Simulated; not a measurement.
InGa3N4, ordered on the zincblende lattice (P-43m) with 8 atoms a cell at its r2SCAN geometry, run in a PAW code at 2 levels of theory. These are computed values for a spin-unpolarised cell that may be hypothetical; none is a measurement.

The r2SCAN input:
```yaml
crystal:
  lattice:
    - [4.6230061373, 0.0, 0.0]
    - [0.0, 4.6230061373, 0.0]
    - [0.0, 0.0, 4.6230061373]
  atoms:
    - { symbol: Ga, position: [0.5, 0.0, 0.0] }
    - { symbol: "N", position: [0.7644972765, 0.2355027235, 0.2355027235] }
    - { symbol: Ga, position: [0.0, 0.5, 0.0] }
    - { symbol: "N", position: [0.2355027235, 0.7644972765, 0.2355027235] }
    - { symbol: Ga, position: [0.0, 0.0, 0.5] }
    - { symbol: "N", position: [0.2355027235, 0.2355027235, 0.7644972765] }
    - { symbol: In, position: [0.5, 0.5, 0.5] }
    - { symbol: "N", position: [0.7644972765, 0.7644972765, 0.7644972765] }
kpoints:
  mp_grid: { grid: [6, 6, 6] }
  band_path:
    path: [[0.0, 0.0, 0.0], [0.0, 0.5, 0.0], [0.5, 0.5, 0.0], [0.5, 0.5, 0.5]]
    npoints: 1
hamiltonian:
  xc: r2scan
scf:
  occupations: { method: fixed }
  n_extra_bands: 6
output:
  forces: true
  stress: true
  eigenvalues: true
```

Main results, then, where recorded, the levels near the gap in eV from the Fermi energy (columns number the bands from 0), one row a point of the path (Γ, X, M, R):
```
Crystal: 8 atoms, lattice volume = 98.804 Å³
Symmetry: 24 space group operations
Space group: P-43m (ITA 215)
```
```
Basis set: ecut = 500 eV, 2517 PW (Γ)
k-points: 20 of 216 (time reversal used)
SCF 1 converged in 7 iterations: F = -18525.552796 eV  dr2 = 2.73e-8
Free energy (F): -18525.552796 eV
Fermi energy:    9.469545 eV
--- Forces (eV/Å), atoms counted from 1 ---
  atom   1  Ga      0.00000      0.00000      0.00000
  atom   2  N     -0.00008      0.00008      0.00008
  atom   3  Ga      0.00000      0.00000      0.00000
  atom   4  N       0.00008    -0.00008      0.00008
  atom   5  Ga      0.00000      0.00000      0.00000
  atom   6  N       0.00008      0.00008    -0.00008
  atom   7  In      0.00000      0.00000      0.00000
  atom   8  N     -0.00008    -0.00008    -0.00008
--- Stress (GPa, compression-positive) ---
       -0.008994       0.000000       0.000000
        0.000000      -0.008994       0.000000
        0.000000       0.000000      -0.008994
  P = ⅓ Tr σ = -0.0090 GPa (-0.090 kbar)
```
```tsv
band_33	band_34	band_35	band_36	band_37	band_38
0.000	0.000	0.000	1.366	3.725	3.725
-1.663	-1.117	-1.117	4.337	4.491	6.419
-0.979	-0.733	-0.733	5.615	6.340	6.340
-0.553	-0.553	-0.553	4.477	4.477	4.477
```

The r2SCAN gap is direct at Γ: 1.37 eV.

Problem. In the first input these blocks are replaced (the band path and keys that only write files left aside):
```yaml
kpoints:
  mp_grid: { grid: [4, 4, 4] }
hamiltonian:
  xc: hse06
```
What comes out?

Solution.
```
Basis set: ecut = 420 eV, 1935 PW (Γ)
k-points: 10 of 64 (time reversal used)
SCF 1 stopped early in 3 iterations: F = -18484.949159 eV  dr2 = 4.10e-5
Exchange kernel: α = 0.2500, screened, ω = 0.2079 Å⁻¹, Wigner–Seitz truncation, v(0) = 1043.3811 eV·Å³, q-mesh 4×4×4
SCF 2 stopped early in 7 iterations: F = -18490.209612 eV  dr2 = 6.95e-6
hybrid outer 1: dexx = +3.755e-2 eV, tail = 1.15e-4 eV
SCF 3 converged in 4 iterations: F = -18490.208432 eV  dr2 = 3.42e-9
hybrid outer 2: dexx = +1.649e-6 eV, tail = 5.00e-8 eV, Δε = 3.14e-3 eV, ΔF = 1.21e-3 eV/Å
Free energy (F): -18490.208431 eV
Fermi energy:    8.935741 eV
--- Forces (eV/Å), atoms counted from 1 ---
  atom   1  Ga      0.00000      0.00000      0.00000
  atom   2  N     -0.07017      0.07017      0.07017
  atom   3  Ga      0.00000      0.00000      0.00000
  atom   4  N       0.07017    -0.07017      0.07017
  atom   5  Ga      0.00000      0.00000      0.00000
  atom   6  N       0.07017      0.07017    -0.07017
  atom   7  In      0.00000      0.00000      0.00000
  atom   8  N     -0.07017    -0.07017    -0.07017
--- Stress (GPa, compression-positive) ---
       -0.516417       0.000000       0.000000
        0.000000      -0.516417       0.000000
        0.000000       0.000000      -0.516417
  P = ⅓ Tr σ = -0.5164 GPa (-5.164 kbar)
```
```tsv
band_33	band_34	band_35	band_36	band_37	band_38
0.000	0.000	0.000	2.145	4.381	4.381
-1.741	-1.189	-1.189	5.151	5.286	7.179
-1.020	-0.785	-0.785	6.564	7.295	7.295
-0.599	-0.599	-0.599	5.320	5.320	5.320
```
HSE06 gives a direct gap of 2.14 eV at Γ. With the atoms held, the mean pressure is -0.5 GPa (compression positive). The stress of a hybrid is loosely converged here.

The hybrids run on coarser meshes, which limits their stresses and small splittings of levels.

Totals of different functionals can't be compared.

Spin-orbit coupling is left out, which matters wherever the heavy atoms make up the band edges.

Run times: 5 timed runs behind this (inputs of 8 atoms) took 2.6 to 36 s of wall time each (median 9.2 s), on 4 threads of Intel Xeon 6975P-C (Granite Rapids). Among them: r2SCAN single point, 3.3 s; r2SCAN relaxation, 11 s; HSE06 single point, 36 s. Launch command: `dft run input.yaml --threads 4 --pin off --max-ram 6451MiB --backend cpu --events-out ev --progress --plain --runs-dir out`. The times give a sense of scale, and aren't a controlled comparison. The hosts were shared, so the times are rough. The program was a development build.
